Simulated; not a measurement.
**TlBS₃: input and output**

input.yaml

```yaml
crystal:
  lattice:
    - [-2.720518, 0.0, 6.144999]
    - [5.893625, 0.0, 0.0]
    - [1.586553, 5.786863, 3.0725]
  atoms:
    - { symbol: S, position: [0.07831, 0.09689, 0.86722] }
    - { symbol: S, position: [0.94553, 0.46411, 0.13278] }
    - { symbol: B, position: [0.7241, 0.8051, 0.0478] }
    - { symbol: B, position: [0.7719, 0.3529, 0.9522] }
    - { symbol: S, position: [0.51661, 0.96001, 0.10538] }
    - { symbol: S, position: [0.62199, 0.56539, 0.89462] }
    - { symbol: S, position: [0.69343, 0.57983, 0.33474] }
    - { symbol: S, position: [0.02817, 0.41457, 0.66526] }
    - { symbol: Tl, position: [0.11348, 0.0855, 0.35108] }
    - { symbol: Tl, position: [0.46456, 0.93658, 0.64892] }
  symmetry: { tolerance: 0.0003 }
kpoints:
  mp_grid: { grid: [5, 5, 5], shift: [0, 0, 0] }
  band_path:
    path:
      - [0.0, 0.0, 0.0]
      - [0.0, 0.0, 0.5]
      - [0.5, -0.5, 0.5]
      - [0.5, -0.5, 0.0]
      - [0.0, 0.0, 0.0]
      - [0.0, -0.5, 0.0]
      - [0.0, 0.0, 0.0]
      - [-0.5, 0.0, 0.0]
    npoints: 8
magnetization:
  spin_polarized: false
scf:
  occupations: { method: fermi_dirac, width: 0.0249 }
  lower_state_search: "off"
  max_iter: 200
hamiltonian:
  pseudopotentials: { kind: paw }
  xc: pbe
basis:
  ecutwfc: 420
  fft_grid_basis: typed
output:
  forces: true
  stress: true
  eigenvalues: true
  bader: true
  populations: true
  elf: true
  write_potential: true
  volumetric_format: npy
  dos:
    e_range: [-12, 8]
    de: 0.05
    projected: { site_lists: { B: [B], S: [S], Tl: [Tl] } }
checkpoint:
  read: saved_state
```

The saved state is an earlier solution for the same cell, perhaps on another mesh. 

Parts of the output:

```
SCF iter   1: F=—  Δρ=2.57e-4  dr2=4.77e-5
SCF iter   2: F=—  Δρ=1.32e-4  dr2=1.31e-5
SCF iter   3: F=—  Δρ=1.52e-5  dr2=7.29e-7
SCF iter   4: F=—  Δρ=6.49e-6  dr2=1.11e-7
SCF iter   5: F=-28615.7586 eV  Δρ=1.75e-6  dr2=5.96e-9
Free energy (F): -28615.7586 eV
Harris-Foulkes:  -28615.7586 eV  (|F-HF|=9.88e-9)
Internal energy: -28615.7586 eV  (E = F + TS)
E sigma→0 (E₀):  -28615.7586 eV
Fermi energy:    6.6907 eV
--- Per-component energies (eV) ---
  E_band       = -68.8721
  E_kinetic    = 1391.2458
  E_local      = -2864.3346  (includes V_loc(G=0)·N_el)
  E_nonlocal   = 830.3466
  E_hartree    = 1014.1459
  E_xc         = -1105.5427
  E_vxc        = -880.6815  (∫ρ·V_xc dr)
  E_paw        = -24082.6803  (= ΣΔE_a)
  E_vpaw       = -573.7399  (= ΣTr[D̂ρ^β])
  E_aug_tail   = 0.0000  (compensation charges beyond the density's cutoff)
  E_ewald      = -3798.9393
  E_smearing   =  0.0000  (= −TS)
--- Forces (eV/Å), atoms counted from 1 ---
  atom   1  S      1.0034    -0.3008    -1.1429
  atom   2  S      1.0034     0.3008    -1.1429
  atom   3  B     -0.1564     0.0010    -0.0751
  atom   4  B     -0.1564    -0.0010    -0.0751
  atom   5  S     -0.0691    -0.4382     0.8602
  atom   6  S     -0.0691     0.4382     0.8602
  atom   7  S     -0.7577    -1.3578     0.3653
  atom   8  S     -0.7577     1.3578     0.3653
  atom   9  Tl    -0.0202    -0.0081    -0.0074
  atom  10  Tl    -0.0202     0.0081    -0.0074
--- Stress (GPa, compression-positive) ---
       -3.0185       0.0000       1.5833
        0.0000      -1.2831       0.0000
        1.5833       0.0000      -0.9818
  P = ⅓ Tr σ = -1.7611 GPa (-17.611 kbar)
--- Bader charges: 10 sites ---
  site symbol  charge [e]  shift [e]
     0      S     -0.4721     0.0018
     1      S     -0.4720     0.0018
     2      B      1.2564     0.0075
     3      B      1.2563     0.0075
     4      S     -0.9027     0.0039
     5      S     -0.9027     0.0039
     6      S     -0.5081     0.0017
     7      S     -0.5081     0.0017
     8     Tl      0.6265     0.0000
     9     Tl      0.6265     0.0000
```

Origin: a known structure type with other elements, at an estimated volume, so it need not be a known compound. Caveats: atoms or cell far from equilibrium.

Timing: the run behind this (10 atoms in its input) took 2.9 min of wall time on one thread (processor not recorded). The program was a development build.
